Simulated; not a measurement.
# N and O on the sites of rock salt: ordering energies of La₃NO₂

These are results of DFT PBE, scalar-relativistic, plane waves, PAW, not measurements. All cells share a 420 eV cutoff and Γ-centred k meshes spaced at most about 0.3 Å⁻¹ (about 0.25 or finer for metals, 2π included). No spin polarisation.

Temperature and zero-point effects are left out. Each row is a relaxed arrangement of N and O on shared sites of the rock salt type. The column n gives the unlike atoms among the 12 nearest shared sites, averaged over those sites; energies count from the lowest row.

```csv
row,space group,source,atoms,n (of 12),V (Å³/atom),gap on mesh (eV),ΔE (meV/atom)
1,P-3m1 (No. 164),invented,6,4.00,17.68,0,8.2
2,I4/mmm (No. 139),invented,6,5.33,17.68,0,?
3,Immm (No. 71),invented,6,6.67,17.66,0,0.0
```

The cell of row 2:

```
La N O
1.0
    -1.84703    1.84703    7.77347
     1.84703   -1.84703    7.77347
     1.84703    1.84703   -7.77347
La N O
3 1 2
Cartesian
  0.0000 0.0000 12.9875
  0.0000 0.0000 2.5594
  0.0000 0.0000 7.7735
  0.0000 0.0000 0.0000
  0.0000 0.0000 10.3530
  0.0000 0.0000 5.1939
```

Q: Take rows 1 and 3 to fix a model with nearest pairs alone, and estimate the missing value.

A: The slope is (0.0 − 8.2)/(6.67 − 4.00) = -3.07 meV/atom for each unlike neighbour. At n = 5.33 that gives 8.2 + (-3.07) × (5.33 − 4.00) = 4.1 meV/atom. The computed value is 19.8 meV/atom, so the model is off by -15.7. Nearest pairs aren't enough here: farther pairs and the strain of relaxing around atoms of unlike size count too.

The k mesh leaves some 4 meV/atom of noise in the energy of each metallic cell. Only small cells were tried; in real samples the shared sites are often disordered. Some candidate types were left out of the draw beforehand, so a known form may be missing.
